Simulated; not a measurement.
Level of theory: DFT PBE, scalar-relativistic, plane waves, PAW. Settings: cutoff 420 eV, Γ-centred meshes spaced at most about 0.3 Å⁻¹, and about 0.25 Å⁻¹ or finer for metals (2π included), Gaussian smearing. No spin polarisation.

Each guess is relaxed in cell and atoms at zero pressure, on a coarse mesh first where it starts far from rest and then on a converged one. The steps can't lower the symmetry of the start, but it can rise. Energies are static (0 K, no zero-point motion).

Two unrelaxed guesses for Cd2Se3:

A.

Space group P-3m1 (No. 164). a = 4.370 Å, b = 4.370 Å, c = 6.923 Å, α = 90.00°, β = 90.00°, γ = 120.00°
```csv
atom,site,symmetry,x,y,z
Cd,2d,3m.,0.6667,0.3333,0.7509
Se,2d,3m.,0.6667,0.3333,0.3540
Se,1a,-3m.,0.0000,0.0000,0.0000
```

B.

Space group Pm-3m (No. 221). a = 5.108 Å, b = 5.108 Å, c = 5.108 Å, α = 90.00°, β = 90.00°, γ = 90.00°
```csv
atom,site,symmetry,x,y,z
Cd,1b,m-3m,0.5000,0.5000,0.5000
Cd,1a,m-3m,0.0000,0.0000,0.0000
Se,3d,4/mm.m,0.5000,0.0000,0.0000
```

Problem. Do they relax into the same structure? If not, which is lower?

Solution. No. A ends lower, by 0.62 eV/atom. A: P-3m1 at 22.9 Å³/atom → P-3m1 at 24.3 Å³/atom; B: Pm-3m at 26.6 Å³/atom → Pm-3m at 28.7 Å³/atom. Counting Se atoms around Cd (those within 1.25 times the shortest such distance or 1.15 times the sum of covalent radii; the shortest distance is added where it is long for a bond; a slash parts the counts of unlike sites), the end of A has Cd 6 and the end of B has Cd 6/12 from 3.7 Å. End of A. Conventional cell: a = 4.003 Å, c = 8.750 Å. Cd has 6 Se at 2.75–2.88 Å; around Se on a site of symmetry 3m lie 3 Cd at 2.75 Å; around Se on a site of symmetry -3m lie 6 Cd at 2.88 Å. End of B. Conventional cell: a = 5.233 Å. Cd on its first site has 12 Se at 3.70 Å (long contacts); around Cd on its second site lie 6 Se at 2.62 Å; around Se lie 2 Cd at 2.62 Å, 4 Cd at 3.70 Å and 8 Se at 3.70 Å.

Ends held by symmetry can be saddle points. Weakly bound directions are ill-defined at this level, which has no dispersion term (P-3m1), and this can change margins and order among such cells.
